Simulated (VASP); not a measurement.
# SrTe in VASP: one cell, several levels of theory, part 2 of 2

VASP 6.6.1, plane waves, PAW.

## Step 3: r2SCAN at this geometry

File INCAR:

```
ENCUT = 520.000000
SIGMA = 0.010000
EDIFF = 1.00e-07
ALGO = Normal
METAGGA = R2SCAN
PREC = Accurate
IBRION = -1
ISIF = 2
ISMEAR = 0
NBANDS = 15
NELM = 120
NSW = 0
LASPH = .TRUE.
LCHARG = .FALSE.
LWAVE = .FALSE.
LREAL = .FALSE.
```

File KPOINTS:

```
KPOINTS created by Atomic Simulation Environment
0
Gamma
6 6 6
0 0 0
```

File KPOINTS_OPT:

```
special points
7
Reciprocal
0.0000000000 0.0000000000 0.0000000000 1
0.5000000000 0.0000000000 0.5000000000 1
0.6250000000 0.2500000000 0.6250000000 1
0.3750000000 0.3750000000 0.7500000000 1
0.5000000000 0.5000000000 0.5000000000 1
0.5000000000 0.2500000000 0.7500000000 1
0.0000000000 0.5000000000 0.5000000000 1
```

File POSCAR:

```
Sr Te
 1.0000000000000000
     0.0000000000000000    3.3527582063999999    3.5203961167000002
     3.3527582063999999    0.0000000000000000    3.5203961167000002
     3.3527582063999999    3.3527582063999999    0.0000000000000000
 Sr  Te
   1   1
Cartesian
  0.0000000000000000  0.0000000000000000  0.0000000000000000
  3.3527582063999999  3.3527582063999999  3.5203961166999997
```

Run with:

```console
> mpirun -np 1 vasp_std
```

Standard output, without the iteration lines:

```text
POSCAR found type information on POSCAR SrTe
 POSCAR found :  2 types and       2 ions
 -----------------------------------------------------------------------------
|                                                                             |
|                                                                             |
|     You enforced a specific xc type in the INCAR file but a different       |
|     I HOPE YOU KNOW WHAT YOU ARE DOING!                                     |
|                                                                             |
 -----------------------------------------------------------------------------

 LDA part: xc-table for (None), standard interpolation
 POSCAR, INCAR and KPOINTS ok, starting setup
 FFT: planning ... GRIDC
 FFT: planning ... GRID_SOFT
 FFT: planning ... GRID
 WAVECAR not read
 entering main loop
 Start KPOINTS_OPT (optional k-point list driver)
k-point batch [1-7\7]
```

OSZICAR:

```text
N       E                     dE             d eps       ncg     rms          rms(c)
DAV:   1     0.286311324455E+02    0.28631E+02   -0.69150E+03   900   0.939E+02
DAV:   2    -0.441205007489E+02   -0.72752E+02   -0.67376E+02  1201   0.179E+02
DAV:   3    -0.485274360169E+02   -0.44069E+01   -0.43569E+01  1471   0.366E+01
DAV:   4    -0.486511218634E+02   -0.12369E+00   -0.12367E+00  1087   0.629E+00
DAV:   5    -0.486528292327E+02   -0.17074E-02   -0.17073E-02  1371   0.706E-01    0.117E+01
DAV:   6    -0.445596296523E+02    0.40932E+01   -0.19200E+00  1263   0.692E+00    0.702E+00
DAV:   7    -0.445485602446E+02    0.11069E-01   -0.27924E-01  1138   0.362E+00    0.232E+00
DAV:   8    -0.445604770104E+02   -0.11917E-01   -0.36364E-02  1126   0.135E+00    0.101E+00
DAV:   9    -0.445597038041E+02    0.77321E-03   -0.33921E-03  1012   0.394E-01    0.279E-01
DAV:  10    -0.445594843129E+02    0.21949E-03   -0.15903E-03  1125   0.202E-01    0.927E-02
DAV:  11    -0.445595773195E+02   -0.93007E-04   -0.19789E-04   984   0.889E-02    0.489E-02
DAV:  12    -0.445595774116E+02   -0.92140E-07   -0.18365E-05  1138   0.264E-02    0.239E-02
DAV:  13    -0.445595784845E+02   -0.10728E-05   -0.44794E-06  1026   0.151E-02    0.644E-03
DAV:  14    -0.445595783649E+02    0.11959E-06   -0.27340E-07  1110   0.387E-03    0.322E-03
DAV:  15    -0.445595782004E+02    0.16442E-06   -0.19769E-08   695   0.879E-04    0.839E-04
DAV:  16    -0.445595782807E+02   -0.80236E-07   -0.77878E-09   611   0.646E-04
   1 F= -.44559578E+02 E0= -.44559578E+02  d E =-.113474E-28
       N       E                     dE             ncg
DAV:   1    -0.206686824055E+02   -0.34716E+04      210
DAV:   2    -0.520456016953E+03   -0.49979E+03      273
DAV:   3    -0.547891468987E+03   -0.27435E+02      321
DAV:   4    -0.548709505434E+03   -0.81804E+00      247
DAV:   5    -0.548725349776E+03   -0.15844E-01      320
DAV:   6    -0.548725489719E+03   -0.13994E-03      275
DAV:   7    -0.548725491571E+03   -0.18523E-05      313
DAV:   8    -0.548725491599E+03   -0.27864E-07      213
```

OUTCAR, selected sections:

```text
k-points           NKPTS =     30   k-points in BZ     NKDIM =     30   number of bands    NBANDS=     15

   NELECT =      16.0000    total number of electrons

   dimension x,y,z NGX =    36 NGY =   36 NGZ =   36
   dimension x,y,z NGXF=    72 NGYF=   72 NGZF=   72

  energy-cutoff  :      520.00
  volume of cell :       79.15
      direct lattice vectors                 reciprocal lattice vectors
     0.000000000  3.352758206  3.520396117    -0.149130945  0.149130945  0.142029472
     3.352758206  0.000000000  3.520396117     0.149130945 -0.149130945  0.142029472
     3.352758206  3.352758206  0.000000000     0.149130945  0.149130945 -0.142029472

 k-points in reciprocal lattice and weights: KPOINTS created by Atomic Simulation Env
   0.00000000  0.00000000  0.00000000       0.005
   0.16666667  0.00000000  0.00000000       0.037
   0.33333333  0.00000000  0.00000000       0.037
   0.50000000  0.00000000  0.00000000       0.019
   0.16666667  0.16666667  0.00000000       0.009
   0.33333333  0.16666667  0.00000000       0.037
   0.50000000  0.16666667  0.00000000       0.037
  -0.33333333  0.16666667  0.00000000       0.037
[... 22 more k-points ...]

 E-fermi :   2.2400

 k-point     1 :       0.0000    0.0000    0.0000
  band No.  band energies     occupation
      1     -33.9201      2.00000
      2     -15.2853      2.00000
      3     -15.2644      2.00000
      4     -15.2644      2.00000
      5      -7.9126      2.00000
      6       2.1358      2.00000
      7       2.1647      2.00000
      8       2.1647      2.00000
      9       5.3695      0.00000
     10       5.7315      0.00000
     11       6.0389      0.00000
     12       6.0389      0.00000
     13       6.5616      0.00000
     14       6.6487      0.00000
     15      10.2632      0.00000

 k-point     2 :       0.1667    0.0000    0.0000
  band No.  band energies     occupation
      1     -33.9193      2.00000
      2     -15.2981      2.00000
      3     -15.2772      2.00000
      4     -15.2644      2.00000
      5      -7.7848      2.00000
      6       1.2405      2.00000
      7       1.8362      2.00000
      8       1.8544      2.00000
      9       5.7610      0.00000
     10       6.1898      0.00000
     11       6.3586      0.00000
     12       6.6332      0.00000
     13       7.2655      0.00000
     14       7.3166      0.00000
     15      10.9992      0.00000

 k-point     3 :       0.3333    0.0000    0.0000
  band No.  band energies     occupation
      1     -33.9178      2.00000
      2     -15.3407      2.00000
      3     -15.2846      2.00000
      4     -15.2644      2.00000
      5      -7.5102      2.00000
      6       0.0369      2.00000
      7       1.3656      2.00000
      8       1.3756      2.00000
      9       6.0358      0.00000
     10       7.0832      0.00000
     11       7.1636      0.00000
     12       8.0565      0.00000
     13       8.6304      0.00000
     14       8.7990      0.00000
     15      10.3814      0.00000

 k-point     4 :       0.5000    0.0000    0.0000
  band No.  band energies     occupation
      1     -33.9171      2.00000
      2     -15.3629      2.00000
      3     -15.2870      2.00000
      4     -15.2643      2.00000
      5      -7.3611      2.00000
      6      -0.4492      2.00000
      7       1.1733      2.00000
      8       1.1786      2.00000
      9       6.4478      0.00000
     10       7.7642      0.00000
     11       7.8915      0.00000
     12       8.0014      0.00000
     13       9.0211      0.00000
     14       9.4374      0.00000
     15       9.8921      0.00000

 k-point     5 :       0.1667    0.1667    0.0000
  band No.  band energies     occupation
      1     -33.9192      2.00000
      2     -15.3025      2.00000
      3     -15.2696      2.00000
      4     -15.2696      2.00000
      5      -7.7860      2.00000
      6       1.0737      2.00000
      7       1.9404      2.00000
      8       1.9404      2.00000
      9       5.2945      0.00000
     10       6.3417      0.00000
     11       6.7937      0.00000
     12       6.7937      0.00000
     13       6.8018      0.00000
     14       7.8473      0.00000
     15      11.2254      0.00000

 k-point     6 :       0.3333    0.1667    0.0000
  band No.  band energies     occupation
      1     -33.9181      2.00000
      2     -15.3261      2.00000
      3     -15.2810      2.00000
      4     -15.2723      2.00000
      5      -7.6026      2.00000
      6       0.3836      2.00000
      7       1.4117      2.00000
      8       1.6031      2.00000
      9       5.4400      0.00000
     10       7.0129      0.00000
     11       7.2831      0.00000
     12       7.7600      0.00000
     13       7.8027      0.00000
     14       8.9862      0.00000
     15       9.9858      0.00000

 k-point     7 :       0.5000    0.1667    0.0000
  band No.  band energies     occupation
      1     -33.9170      2.00000
      2     -15.3496      2.00000
      3     -15.2951      2.00000
      4     -15.2696      2.00000
      5      -7.4049      2.00000
      6      -0.1539      2.00000
      7       0.9803      2.00000
      8       1.2611      2.00000
      9       6.2105      0.00000
     10       7.5562      0.00000
     11       8.0440      0.00000
     12       8.0457      0.00000
     13       8.7390      0.00000
     14       8.9624      0.00000
     15       9.9935      0.00000

 k-point     8 :      -0.3333    0.1667    0.0000
  band No.  band energies     occupation
      1     -33.9171      2.00000
      2     -15.3461      2.00000
      3     -15.3018      2.00000
      4     -15.2644      2.00000
      5      -7.4025      2.00000
      6      -0.1540      2.00000
      7       1.0594      2.00000
      8       1.2027      2.00000
      9       6.5392      0.00000
     10       7.3650      0.00000
     11       7.6389      0.00000
     12       7.7071      0.00000
     13       8.2229      0.00000
     14      10.3235      0.00000
     15      10.3689      0.00000

 k-point     9 :      -0.1667    0.1667    0.0000
  band No.  band energies     occupation
      1     -33.9183      2.00000
      2     -15.3165      2.00000
      3     -15.2969      2.00000
      4     -15.2618      2.00000
      5      -7.5992      2.00000
      6       0.4519      2.00000
      7       1.4653      2.00000
      8       1.5163      2.00000
      9       6.2952      0.00000
     10       6.3249      0.00000
     11       6.6048      0.00000
     12       7.0719      0.00000
     13       8.5078      0.00000
     14       8.7515      0.00000
     15      11.0658      0.00000

 k-point    10 :       0.3333    0.3333    0.0000
  band No.  band energies     occupation
      1     -33.9175      2.00000
      2     -15.3313      2.00000
      3     -15.2802      2.00000
      4     -15.2802      2.00000
      5      -7.5913      2.00000
      6       0.2804      2.00000
      7       1.6429      2.00000
      8       1.6429      2.00000
      9       4.6687      0.00000
     10       6.8342      0.00000
     11       7.1482      0.00000
     12       8.2013      0.00000
     13       8.2013      0.00000
     14       8.9366      0.00000
     15      10.6746      0.00000

 k-point    11 :       0.5000    0.3333    0.0000
  band No.  band energies     occupation
      1     -33.9168      2.00000
      2     -15.3378      2.00000
      3     -15.2962      2.00000
      4     -15.2802      2.00000
      5      -7.4890      2.00000
      6       0.2445      2.00000
      7       1.0529      2.00000
      8       1.4407      2.00000
      9       5.0417      0.00000
     10       7.3524      0.00000
     11       7.7385      0.00000
     12       8.3272      0.00000
     13       8.4556      0.00000
     14       8.5167      0.00000
     15      10.4860      0.00000

 k-point    12 :      -0.3333    0.3333    0.0000
  band No.  band energies     occupation
      1     -33.9166      2.00000
      2     -15.3265      2.00000
      3     -15.3258      2.00000
      4     -15.2723      2.00000
      5      -7.3927      2.00000
      6       0.1968      2.00000
      7       0.5700      2.00000
      8       1.2301      2.00000
      9       6.1347      0.00000
     10       7.4784      0.00000
     11       7.8112      0.00000
     12       7.9519      0.00000
     13       8.9616      0.00000
     14       8.9973      0.00000
     15      10.2953      0.00000

[... the tables of k-points 13 to 30 left out ...]

  Total       -0.2117232     -0.2117232     -1.4528352      0.0000000     -0.0000000      0.0000000
  in kB       -4.2860082     -4.2860082    -29.4104012      0.0000000     -0.0000000      0.0000000
  external PRESSURE =     -12.6608059 kB  Pullay stress =       0.0000000 kB

 POSITION                                       TOTAL-FORCE (eV/Angst)
 -----------------------------------------------------------------------------------
      0.00000      0.00000      0.00000         0.000000      0.000000      0.000000
      3.35276      3.35276      3.52040        -0.000000     -0.000000     -0.000000
 -----------------------------------------------------------------------------------
    total drift:                                0.000000      0.000000      0.000000

  FREE ENERGIE OF THE ION-ELECTRON SYSTEM (eV)
  ---------------------------------------------------
  free  energy   TOTEN  =       -44.5595782807 eV

  energy  without entropy=      -44.5595782807  energy(sigma->0) =      -44.55957828
```

Hardware: 1 MPI rank of Intel Xeon 6975P-C, shared host.

The levels at the points of KPOINTS_OPT are read from vasprun.xml.

Near the gap, in eV above the top of the last filled band v; c is the band after it:

```csv
point,v−1,v,c,c+1
Γ,0.00,0.00,3.20,3.57
X,-0.80,-0.72,2.25,4.32
U,-1.60,-0.91,3.28,5.30
K,-1.62,-0.85,3.34,5.35
L,-0.99,-0.99,4.28,5.60
W,-1.44,-1.43,4.48,4.48
```

The r2SCAN gap is 2.25 eV and indirect (Γ to X), with 2.88 eV as the least direct one. Pressure: -1.27 GPa; the forces vanish within 0.01 eV/Å.

## Step 4: Results

The summary covers parts 1 to 2.

```
 level  gap (eV)  pressure (GPa)  unnamed: gap (eV)  unnamed: pressure (GPa)
   PBE      1.85           -1.01              1.87                   -1.09
r2SCAN      2.25           -1.27              2.27                   -1.34
```

What this shows: The gap runs from 1.85 eV (PBE) to 2.25 eV (r2SCAN). Spin-orbit coupling is left out, though the cell holds Te (Z = 52); in an element this heavy it can shift bands and gaps by tenths of an eV. The two programs agree on the gap within 0.04 eV, far less than the spread between functionals. Datasets and cutoffs are each program's own. VASP's cell holds 16 valence electrons and the unnamed code's 26.

Wall time of the runs with 2 atoms in the input: PBE single point, 15 s; r2SCAN single point, 61 s. They ran on one MPI rank of Intel Xeon 6975P-C. This isn't a like-for-like benchmark. The machines were shared, so the times are rough.
